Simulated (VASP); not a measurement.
Wanted: the native input for a VASP 6.6.1 run.

| Quantity | Value |
| --- | --- |
| Task | single point |
| Functional | optB86b-vdW |
| Potentials or basis | VASP PAW PBE potentials, release 64 (Na_pv) |
| Cutoff | 400 eV |
| k mesh | 1 × 1 × 1 |
| Occupations | gaussian, width 0.01 eV |
| Spin | collinear spin, ferromagnetic start |
| Starting moments | [0.5] μB |
| Fixed moment | 1 μB |
| Further INCAR settings | ALGO = Normal; EDIFF = 1e-06; NBANDS = 14; ISYM = 0 |

The structure of Na lies in POSCAR:

```
Na                                      
1.0
   10.5000000000      0.0000000000      0.0000000000
    0.0000000000     11.0000000000      0.0000000000
    0.0000000000      0.0000000000     11.5000000000
  Na            
     1
Selective dynamics
Direct
     0.5000000000000000    0.5045454544999970    0.5000000000000000   F   F   F
```

The input as run:

INCAR

```
AGGAC    = 0.0          
ALGO     = Normal         # electronic algorithm
EDIFF    = 1E-6           # SCF threshold, eV
ENCUT    = 400            # plane-wave cutoff, eV
GGA      = MK             # functional
ISIF     = 2              # what is computed and relaxed
ISMEAR   = 0              # smearing method
ISPIN    = 2              # spin polarisation
ISYM     = 0            
LASPH    = True           # aspherical terms in the spheres
LCHARG   = False          # write CHGCAR
LORBIT   = 11             # projections on sites
LREAL    = False          # projectors in reciprocal space
LUSE_VDW = True         
LWAVE    = False          # write WAVECAR
MAGMOM   = 0.5            # initial moments
NBANDS   = 14             # bands
NELM     = 100            # most SCF steps
NUPDOWN  = 1              # fixed moment
PARAM1   = 0.1234       
PARAM2   = 1.0          
PREC     = Accurate       # precision mode
SIGMA    = 0.01           # smearing width, eV
```

KPOINTS

```
k-points
0
Gamma
  1 1 1
```

Potentials or basis: VASP PAW PBE potentials, release 64 (Na_pv).

The run is started by

```console
$ cat potpaw_PBE.64/Na_pv/POTCAR > POTCAR
$ mpirun -np 1 vasp_gam > vasp.out
```

It gave:

| Property | Result |
| --- | --- |
| Net moment | 1.00 μB per cell |
| Site moments | Na +0.11 μB |
| Valence electrons inside the program's atomic spheres | Na 6.05 |

Caveat: the total moment is fixed, so each spin has its own Fermi level.

Wall time 13 min on 1 thread of AMD EPYC 7R13 Processor (Zen 3), with other jobs on the host, peak memory 2.8 GiB.
